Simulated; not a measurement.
**Energy ranking of Ti4HBr structures**

These are results of DFT PBE, scalar-relativistic, plane waves, PAW, not measurements. Settings: cutoff 420 eV, Γ-centred meshes spaced at most about 0.3 Å⁻¹, and about 0.25 Å⁻¹ or finer for metals (2π included), Gaussian smearing. Spin is collinear in cells that carry moments; the others ran without spin or lost their moments.

The zero of energy is the elements' standard structures at the same level (H₂ as a molecule); no fitted shifts are applied. The references include crystalline Br.

These are static total energies at zero pressure. The comparison covers the computed candidates alone. For metals, differences of a few meV/atom aren't resolved. The reference form of Br is held partly by dispersion forces, which this level lacks. With hydrogen, zero-point motion can shift formation energies by some tens of meV/atom. Another magnetic order may lie lower.

Invented guesses were relaxed alike, and ends that match in structure, energy and magnetic state were merged. ΔE counts from the first row. Coordination counts Br or H atoms around Ti (for each partner element, those within 1.25 times its shortest distance or 1.15 times the sum of covalent radii, where it is the nearest in units of that sum or under 1.3; a plus sign parts groups by distance over the sum of covalent radii; a slash parts the counts of unlike sites). The ends were matched against large subsets of the Crystallography Open Database and the Materials Project, so a missing match doesn't prove that a structure is unreported.

```csv
#,reached from,type and space group,atoms,Å³/atom,coordination,ΔE (meV/atom),gap on mesh (eV),moments,in databases
1,"a relaxed cell, shaken at random and relaxed again",P2_1 (No. 4),12,15.1,Ti 2+1/3,0,0.00,none,no match
2,H4BrN type (P-43m),P-43m (No. 215),6,18.6,Ti 2,491,0.00,none,no match
3,NaErF4 type (P4/mmm),P4/mmm (No. 123),6,16.6,Ti 2+2,495,0.00,none,no match
4,TmInCu4 type (F-43m),F-43m (No. 216),6,18.8,Ti 3,1075,0.00,"parallel, 0.7 μB",no match
```

The lowest: Space group P2_1 (No. 4), monoclinic, a = 3.093 Å, b = 11.819 Å, c = 4.946 Å, β = 90.5°. Ti on its first site has 1 H at 2.39 Å, 1 Br at 2.55 Å, 1 Br at 2.77 Å, 9 Ti at 2.79–3.24 Å, 2 Ti at 3.44–3.58 Å and 1 H at 3.56 Å; Ti on its second site is surrounded by 1 H at 2.00 Å, 2 Br at 2.60–2.69 Å, 3 Ti at 2.73–2.85 Å, 1 H at 2.83 Å, 7 Ti at 3.03–3.44 Å, 1 H at 3.64 Å and 1 Ti at 3.64 Å; around Ti on its third site lie 2 H at 1.92–1.97 Å, 1 Br at 2.67 Å, 10 Ti at 2.77–3.40 Å and 1 Ti at 3.58 Å; around H lie 4 Ti at 1.92–2.00 Å, 1 Ti at 2.39 Å, 1 Ti at 2.83 Å, 2 H at 3.09 Å and 1 Br at 3.28 Å; around Br lie 7 Ti at 2.55–2.77 Å, 2 Br at 3.09 Å and 1 H at 3.28 Å; 1 more site not described. Its energy over the elements is −0.12 eV/atom. A negative formation energy is needed for stability but isn't enough: competing phases decide. An observed structure of this formula, if there is one, may be missing.

```cif
data_structure
_symmetry_space_group_name_H-M 'P 1'
_symmetry_Int_Tables_number 1
_cell_length_a 3.0931
_cell_length_b 11.8188
_cell_length_c 4.9463
_cell_angle_alpha 90.000
_cell_angle_beta 90.513
_cell_angle_gamma 90.000
_cell_volume 180.81
loop_
_atom_site_label
_atom_site_type_symbol
_atom_site_fract_x
_atom_site_fract_y
_atom_site_fract_z
_atom_site_occupancy
Ti1 Ti 0.28682 0.83983 0.13114 1
Ti2 Ti 0.14890 0.43708 0.41878 1
Ti3 Ti 0.34264 0.55442 0.88934 1
Ti4 Ti 0.18054 0.14806 0.67454 1
Ti5 Ti 0.85110 0.93708 0.58122 1
Ti6 Ti 0.71318 0.33983 0.86886 1
Ti7 Ti 0.81946 0.64806 0.32546 1
Ti8 Ti 0.65736 0.05442 0.11066 1
H1 H 0.85460 0.51273 0.10542 1
H2 H 0.14540 0.01273 0.89458 1
Br1 Br 0.32778 0.75827 0.65470 1
Br2 Br 0.67222 0.25827 0.34530 1
```

The second: Space group P-43m (No. 215), cubic, a = 4.818 Å. Around Ti lie 1 H at 1.75 Å, 1 Br at 2.43 Å, 3 Ti at 2.85 Å and 6 Ti at 3.45 Å; H is surrounded by 4 Ti at 1.75 Å; Br has 4 Ti at 2.43 Å. Counting Br or H atoms around Ti, the first has Ti 2+1/3 and the second has Ti 2. Shaken at random and relaxed again, row 2 falls into row 1, 0.49 eV/atom lower, so it is a saddle point or a shallow minimum. Cells without such a test can be saddle points. Some types were kept out of the candidates beforehand, so the set may lack a known form.
